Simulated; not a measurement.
**Relaxing manganese (dhcp)**

Level of theory: DFT, PBE, plane waves (420 eV) with PAW, scalar-relativistic.

k-point mesh 14×14×4, Fermi-Dirac smearing 0.05 eV, starting moments 3.00 ×2, -3.00 ×2 μB. Cell and atoms relax.

Starting structure:

```xyz
4
Lattice="2.5518 0.0000 0.0000 -1.2759 2.2099 0.0000 0.0000 0.0000 8.3341" Properties=species:S:1:pos:R:3 pbc="T T T"
Mn    0.0000    0.0000    0.0000
Mn    0.0000    0.0000    4.1671
Mn    0.0000    1.4733    2.0835
Mn    1.2759    0.7366    6.2506
```

Problem. The pressure at the start is -14.5 GPa. By how much does the volume change?

Solution. From 11.75 to 10.71 Å³ per atom, -8.9 %. The final cell has a = 2.484 Å, c = 8.016 Å (c/a = 3.228).

Problem. How much energy does the relaxation gain?

Solution. 52.2 meV per atom.

Path of the relaxation (the plane waves are chosen anew near the end, which can shift the energy a little):

| step | E − E(final) (meV/atom) | V (Å³/atom) | P (GPa) | max force (eV/Å) |
| --- | --- | --- | --- | --- |
| 0 | 52.20 | 11.750 | -14.49 | 0.000 |
| 1 | 10.54 | 11.170 | -7.74 | 0.000 |
| 2 | 1.55 | 10.556 | 4.24 | 0.000 |
| 3 | 0.01 | 10.765 | -1.54 | 0.000 |
| 4 | -0.32 | 10.697 | 0.23 | 0.000 |
| 5 | -0.33 | 10.706 | -0.01 | 0.000 |
| 6 | 0.00 | 10.706 | 0.01 | 0.000 |

Problem. Which magnetic state does it end in?

Solution. non-magnetic.

Cost: the PBE relaxation behind this (4 atoms in its input) took 6.5 min (wall time) on one thread of Intel Xeon Platinum 8259CL (Skylake/Cascade Lake). Command: `dft run input.yaml --threads 1 --pin off --max-ram 3584MiB --backend cpu --events-out ev --progress --plain --runs-dir out`. The host was shared with other jobs. The program was a development build.
